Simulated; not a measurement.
Two free-standing sheets computed with a plane-wave code: SnF2 (2H monolayer, relaxed with r2SCAN, a = 3.599 Å); YN (honeycomb monolayer, relaxed with r2SCAN, a = 3.795 Å). These are one-electron levels of isolated sheets against the vacuum level; interface dipoles and quasiparticle corrections are left out. No magnetic order and no zero-point or thermal terms; whether a cell exists isn't addressed.

```tsv
level	SnF2 valence top (eV)	SnF2 conduction bottom (eV)	YN valence top (eV)	YN conduction bottom (eV)
PBE	-6.96	-4.62	-3.21	-2.41
r2SCAN	-7.14	-4.61	-3.33	-2.19
HSE06	-7.66	-4.51	-3.92	-2.10
HSE06+SOC	-7.64	-4.53	-3.85	-2.10
PBE0	-8.04	-4.18	-4.32	-1.77
```

(1) Work out the band offsets of the pair with HSE06+SOC.

(2) Which type of alignment is that, and where do carriers collect?

(3) What is the lattice mismatch?

(4) Do the edges of SnF2 straddle the water redox levels at pH 0, −4.44 and −5.67 eV?

## Answers

(1) Valence offset: -3.85 − (-7.64) = 3.79 eV, with YN on top. Conduction offset: |-4.53 − (-2.10)| = 2.43 eV, with SnF2 lower.

(2) Type III: the conduction bottom of SnF2 lies 0.68 eV below the valence top of YN, so charge would flow and shift the levels. The levels disagree: PBE type III, r2SCAN type III, HSE06 type III, HSE06+SOC type III, PBE0 type II.

(3) (3.795 − 3.599)/3.599 = +5.4 %, so a stack forms a moiré pattern or strains both layers.

(4) The conduction bottom, -4.53 eV, lies 0.09 eV below H⁺/H₂, and the valence top, -7.64 eV, 1.97 eV below O₂/H₂O: too close to call, since an edge lies within 0.15 eV of a redox level.

Only the levels marked +SOC include spin-orbit coupling.

Where an edge lies off the special points, it is a point of the mesh or the k point where a search put PBE's edge or least direct gap, reused for the other functionals, whose own edges may lie a little apart; PBE's own value is read along its path and can be a few hundredths of an eV high.

The meshes of the hybrids are coarse, so their gaps aren't converged to the digits shown.

For some runs the program warns that the potential is rough where the density is thin, which bears on empty states near the vacuum.

Run times: 14 timed runs behind this (inputs of 2 to 3 atoms) took 5.5 s to 2 min of wall time each (median 35 s), on 2 threads of AMD EPYC 7R13 (Zen 3), plus one NVIDIA H100 GPU for 10 of the runs. For example: PBE band structure (2 runs), 5.5 to 6.6 s each on 2 threads; r2SCAN relaxation (2 runs), 14 to 40 s each on one NVIDIA H100 GPU, with 2 threads; PBE0 single point (2 runs), 29 to 38 s each on one NVIDIA H100 GPU, with 2 threads; PBE relaxation (2 runs), 39 s to 2 min each on one NVIDIA H100 GPU, with 2 threads. The times give a sense of scale, and aren't a controlled comparison. The hosts were shared with other jobs. The program was a development build.
